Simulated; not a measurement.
# Relaxing lanthanum (A15)

The calculation used an electronic-structure code, DFT, BLYP, plane waves (420 eV) with PAW, scalar-relativistic. The PAW files were generated under PBE, with cores re-solved for the functional.

k-point mesh 4×4×4, Fermi-Dirac smearing 0.1 eV, no spin polarisation. Cell and atoms relax.

Starting structure:

```cif
data_structure
_symmetry_space_group_name_H-M 'P 1'
_symmetry_Int_Tables_number 1
_cell_length_a 6.6893
_cell_length_b 6.6893
_cell_length_c 6.6893
_cell_angle_alpha 90.000
_cell_angle_beta 90.000
_cell_angle_gamma 90.000
_cell_volume 299.32
loop_
_atom_site_label
_atom_site_type_symbol
_atom_site_fract_x
_atom_site_fract_y
_atom_site_fract_z
_atom_site_occupancy
La1 La 0.00000 0.00000 0.00000 1
La2 La 0.50000 0.50000 0.50000 1
La3 La 0.25000 0.00000 0.50000 1
La4 La 0.75000 0.00000 0.50000 1
La5 La 0.50000 0.25000 0.00000 1
La6 La 0.50000 0.75000 0.00000 1
La7 La 0.00000 0.50000 0.25000 1
La8 La 0.00000 0.50000 0.75000 1
```

Problem. What cell does the relaxation end in?

Solution. Pm-3n with a = 6.834 Å; 39.90 Å³ per atom against 37.42 at the start (6.6 %).

Problem. How much energy does the relaxation gain?

Solution. 13.2 meV per atom.

Cost: the BLYP relaxation behind this (8 atoms in its input) took 16 s of wall time on 4 threads of Arm Neoverse V1, with a peak memory of 0.9 GiB. Launch command: `dft run input.yaml --threads 4 --pin off --max-ram 8192MiB --backend cpu --events-out ev --progress --plain --runs-dir out`. The host was shared, so the time is rough. The program was a development build.
